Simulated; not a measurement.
Computed with an electronic-structure code (plane waves, PAW, 420 eV cutoff): PBE, scalar-relativistic, collinear spin, Γ-centred 12×12×6 mesh, 0.05 eV Gaussian smearing; PAW files: the program's generated set soft_2.

The calculation on TiX, where X is one element, gave:

| Property | Result |
| --- | --- |
| Space group | P6_3/mmc (No. 194) |
| Conventional cell | a = 3.416 Å, b = 3.416 Å, c = 6.823 Å, α = 90.00°, β = 90.00°, γ = 120.00° |
| Volume | 17.24 Å³/atom |
| Band gap | zero (metallic) |
| Density of states at the Fermi level | 0.78 states/(eV·atom) |
| Magnetic state | non-magnetic |
| Site spin moments | none |
| Bader charges | Ti 1.29; X -1.29 e |
| Formation energy from the elements (0 K, uncorrected) | -1.09 eV/atom |
| Bulk modulus (Birch–Murnaghan) | 110 GPa |
| Pressure derivative B0′ | 4.5 |

Sites: Ti on 2a, X on 2c.

Question: Which element is X?
A. Ge
B. As
C. Se
D. Br

Answer: C. X is Se, so the compound is TiSe.

The Crystallography Open Database holds a cell of this formula and space group, from which this one stands far in volume, proportions or bonds. The database's entry of this formula in the relaxed cell's space group, P6_3/mmc, has axes of 3.559 × 3.559 × 6.220 Å and 17.06 Å³/atom (1963), the relaxed one 3.416 × 3.416 × 6.823 Å and 17.24.

Cost: 8 of the runs behind this (inputs of 4 atoms) took 33 to 42 s of wall time each (median 36 s), on 2 threads of Arm Neoverse V2. Launch command: `dft run input.yaml --threads 2 --pin off --max-ram 2662MiB --backend cpu --events-out ev --progress --plain --runs-dir out`. The hosts were shared, and the program was a development build.
